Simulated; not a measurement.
Level of theory: DFT PBE, scalar-relativistic, plane waves, PAW. All cells share a 420 eV cutoff and Γ-centred k meshes spaced about 0.3 Å⁻¹ or finer (0.25 for metals, 2π included). No spin polarisation.

This relaxed NaCa₄Lu₃ cell comes from a structure search over trial cells.

```xyz
8
Lattice="3.6069 0.0000 0.0000 0.0000 3.6069 0.0000 0.0000 0.0000 22.0025" Properties=species:S:1:pos:R:3 pbc="T T T"
Na    1.8034    1.8034    0.0000
Ca    0.0000    0.0000   19.0519
Ca    0.0000    0.0000    2.9506
Ca    0.0000    0.0000    8.3009
Ca    0.0000    0.0000   13.7016
Lu    1.8034    1.8034    5.5923
Lu    1.8034    1.8034   11.0012
Lu    1.8034    1.8034   16.4101
```

Question: Does it survive phonon and random-displacement tests?

Answer: As far as tested, yes. The phonons at Γ show no imaginary mode. (Phonon run: 8×8×2 k mesh, Gaussian smearing of 0.10 eV.) After random moves of the atoms it relaxes back. Other q points weren't tested. The optical modes at Γ run from 21 to 152 cm⁻¹. Around Na lie 4 Na at 3.61 Å and 8 Ca at 3.90 Å; around Ca on its first site lie 4 Ca at 3.61 Å, 4 Lu at 3.67 Å and 4 Na at 3.90 Å; Ca on its second site has 4 Ca at 3.61 Å and 8 Lu at 3.71–3.72 Å; Lu on a site of symmetry 4mm has 4 Lu at 3.61 Å and 8 Ca at 3.67–3.72 Å; 1 more site not described.

The cell is a metal run without spin; a magnetic state may lie lower. Phonons of metals hang on the k mesh and the smearing.

Wall time of the runs, where recorded: PBE phonon run, 9.6 min on 3 threads; PBE cell relaxation (8 atoms), 18 min on one thread. They ran on Arm Neoverse V2. Launch command of the longer: `dft run input.yaml --threads 1 --pin off --max-ram 2560MiB --backend cpu --events-out ev --progress --plain --runs-dir out`. Each time covers all that its run computed. The hosts were shared with other jobs. The program was a development build.
